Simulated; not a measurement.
Relaxed sheet of PbO2 (a trial structure of the 1T type):

```yaml
crystal:
  lattice:
    - [3.39890, 0.00000, 0.00000]
    - [-1.69945, 2.94353, 0.00000]
    - [0.00000, 0.00000, 32.00000]
  periodic: [true, true, false]
  atoms:
    - { symbol: Pb, position: [0.00000, 0.00000, 0.50000] }
    - { symbol: O, position: [0.33333, 0.66667, 0.53334] }
    - { symbol: O, position: [0.66667, 0.33333, 0.46666] }
```

The calculation used DFT PBE+D3(BJ), scalar-relativistic, plane waves, PAW. Settings: cutoff 420 eV, Γ-centred mesh 9×9×1 on the computed 3-atom cell, Gaussian smearing of 0.02 eV; no spin polarisation. The sheet is isolated along c (Coulomb cut-off).

Atoms relax at each strain; stress is positive in compression. Unstrained: gap 1.34 eV, thickness 2.134 Å.

(1) Which strain in the plane gives ΔE (meV/cell) = 132.7, σxx (N/m) = 5.78, σyy (N/m) = 5.78?

Spin-orbit coupling is left out, which matters for the bands of heavy elements. An odd mesh misses points on the zone edge, so a gap read on it can be too wide. Gaps are read on the k points sampled, so a band crossing between them can be missed.

## Answers

(1) Biaxial strain of -4 %. Stress that grows in proportion gives ΔE = ½σεA, with A = 10.00 Å² unstrained and both stresses added, so ε is about -3.7 %; positive stress means squeezing. The gap is then 1.79 eV.

Wall-clock times with 3 atoms in the input, where recorded: PBE+D3(BJ) cell relaxation, 12 s; PBE+D3(BJ) relaxation (5 runs), 17 to 28 s each. They ran on one thread (processor not recorded). This isn't a like-for-like benchmark. The program was a development build.
